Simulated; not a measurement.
Input and steps of a relaxation of cell and atoms on an ordered 8-atom cell of Ga₄Bi₃P on the zincblende lattice (P-43m) (r2SCAN). The starting cell comes from a relaxation with PBE.

```yaml
crystal:
  lattice:
    - [6.2107646145, 0.0, 0.0]
    - [0.0, 6.2107646145, 0.0]
    - [0.0, 0.0, 6.2107646145]
  atoms:
    - { symbol: P, position: [0.0, 0.0, 0.0] }
    - { symbol: Ga, position: [0.7689526461, 0.7689526461, 0.7689526461] }
    - { symbol: Bi, position: [0.5, 0.5, 0.0] }
    - { symbol: Ga, position: [0.2310473539, 0.2310473539, 0.7689526461] }
    - { symbol: Bi, position: [0.5, 0.0, 0.5] }
    - { symbol: Ga, position: [0.2310473539, 0.7689526461, 0.2310473539] }
    - { symbol: Bi, position: [0.0, 0.5, 0.5] }
    - { symbol: Ga, position: [0.7689526461, 0.2310473539, 0.2310473539] }
kpoints:
  mp_grid: { grid: [4, 4, 4] }
hamiltonian:
  xc: r2scan
scf:
  occupations: { method: fermi_dirac, width: 0.02 }
relax:
  f_tol: 0.005
  cell: {}
```

The trajectory has 5 recorded frames, each with positions in Å and forces in eV/Å. The last, and any step after a large change of cell, is solved on a basis re-selected at its cell; pressure is positive in compression.

Step 1: energy 0.0 meV/atom from step 1, largest force component 0.045 eV/Å, pressure -1.94 GPa
```xyz
8
Lattice="6.2108 0.0000 0.0000 0.0000 6.2108 0.0000 0.0000 0.0000 6.2108" Properties=species:S:1:pos:R:3:forces:R:3 pbc="T T T"
P     0.0000    0.0000    0.0000    0.0000    0.0000    0.0000
Ga    4.7758    4.7758    4.7758   -0.0452   -0.0452   -0.0452
Bi    3.1054    3.1054    0.0000    0.0000    0.0000    0.0000
Ga    1.4350    1.4350    4.7758    0.0452    0.0452   -0.0452
Bi    3.1054    0.0000    3.1054    0.0000    0.0000    0.0000
Ga    1.4350    4.7758    1.4350    0.0452   -0.0452    0.0452
Bi    0.0000    3.1054    3.1054    0.0000    0.0000    0.0000
Ga    4.7758    1.4350    1.4350   -0.0452    0.0452    0.0452
```

Step 2: energy -2.0 meV/atom from step 1, largest force component 0.195 eV/Å, pressure +1.59 GPa
```xyz
8
Lattice="6.0667 0.0000 0.0000 0.0000 6.0667 0.0000 0.0000 0.0000 6.0667" Properties=species:S:1:pos:R:3:forces:R:3 pbc="T T T"
P     0.0000    0.0000    0.0000    0.0000    0.0000    0.0000
Ga    4.6431    4.6431    4.6431    0.1954    0.1954    0.1954
Bi    3.0334    3.0334    0.0000    0.0000    0.0000    0.0000
Ga    1.4237    1.4237    4.6431   -0.1954   -0.1954    0.1954
Bi    3.0334    0.0000    3.0334    0.0000    0.0000    0.0000
Ga    1.4237    4.6431    1.4237   -0.1954    0.1954   -0.1954
Bi    0.0000    3.0334    3.0334    0.0000    0.0000    0.0000
Ga    4.6431    1.4237    1.4237    0.1954   -0.1954   -0.1954
```

Step 3: energy -8.2 meV/atom from step 1, largest force component 0.025 eV/Å, pressure -0.08 GPa
```xyz
8
Lattice="6.1264 0.0000 0.0000 0.0000 6.1264 0.0000 0.0000 0.0000 6.1264" Properties=species:S:1:pos:R:3:forces:R:3 pbc="T T T"
P     0.0000    0.0000    0.0000    0.0000    0.0000    0.0000
Ga    4.7097    4.7097    4.7097   -0.0250   -0.0250   -0.0250
Bi    3.0632    3.0632    0.0000    0.0000    0.0000    0.0000
Ga    1.4166    1.4166    4.7097    0.0250    0.0250   -0.0250
Bi    3.0632    0.0000    3.0632    0.0000    0.0000    0.0000
Ga    1.4166    4.7097    1.4166    0.0250   -0.0250    0.0250
Bi    0.0000    3.0632    3.0632    0.0000    0.0000    0.0000
Ga    4.7097    1.4166    1.4166   -0.0250    0.0250    0.0250
```

Step 4: energy -8.2 meV/atom from step 1, largest force component 0.001 eV/Å, pressure -0.01 GPa
```xyz
8
Lattice="6.1237 0.0000 0.0000 0.0000 6.1237 0.0000 0.0000 0.0000 6.1237" Properties=species:S:1:pos:R:3:forces:R:3 pbc="T T T"
P     0.0000    0.0000    0.0000    0.0000    0.0000    0.0000
Ga    4.7052    4.7052    4.7052   -0.0005   -0.0005   -0.0005
Bi    3.0619    3.0619    0.0000    0.0000    0.0000    0.0000
Ga    1.4185    1.4185    4.7052    0.0005    0.0005   -0.0005
Bi    3.0619    0.0000    3.0619    0.0000    0.0000    0.0000
Ga    1.4185    4.7052    1.4185    0.0005   -0.0005    0.0005
Bi    0.0000    3.0619    3.0619    0.0000    0.0000    0.0000
Ga    4.7052    1.4185    1.4185   -0.0005    0.0005    0.0005
```

Step 5: energy -8.0 meV/atom from step 1, largest force component 0.000 eV/Å, pressure -0.01 GPa
```xyz
8
Lattice="6.1237 0.0000 0.0000 0.0000 6.1237 0.0000 0.0000 0.0000 6.1237" Properties=species:S:1:pos:R:3:forces:R:3 pbc="T T T"
P     0.0000    0.0000    0.0000    0.0000    0.0000    0.0000
Ga    4.7052    4.7052    4.7052   -0.0005   -0.0005   -0.0005
Bi    3.0619    3.0619    0.0000    0.0000    0.0000    0.0000
Ga    1.4185    1.4185    4.7052    0.0005    0.0005   -0.0005
Bi    3.0619    0.0000    3.0619    0.0000    0.0000    0.0000
Ga    1.4185    4.7052    1.4185    0.0005   -0.0005    0.0005
Bi    0.0000    3.0619    3.0619    0.0000    0.0000    0.0000
Ga    4.7052    1.4185    1.4185   -0.0005    0.0005    0.0005
```

In 4 steps the volume changed by -4.1 %; between the first SCF and the last, each on a basis chosen for its cell, the energy fell by 8.0 meV an atom. Final cell: space group P-43m (No. 215), cubic; conventional cell a = 6.124 Å, 28.71 Å³ an atom. Around P lie 4 Ga at 2.46 Å; around Ga lie 1 P at 2.46 Å and 3 Bi at 2.72 Å; around Bi lie 4 Ga at 2.72 Å.

Run as `dft run input.yaml --threads 2 --pin off --max-ram 20275MiB --backend cpu --events-out ev --progress --plain --runs-dir out`.

**Question.** What wall time did it need on 2 threads of AMD EPYC 7R13 Processor (Zen 3), on a shared host, load about 1.9 per core, and what peak of host memory did it reach?

**Answer.** About 35 s, with a peak of 1.2 GiB.

The calculation is spin-unpolarised, and the structure need not be a phase that has been made.

Overlapping bands make a metal at that level, for which these meshes are coarse; small forces, stresses and energy differences are uncertain. A small overlap in a semilocal functional can be an artefact that a hybrid or GW lifts.
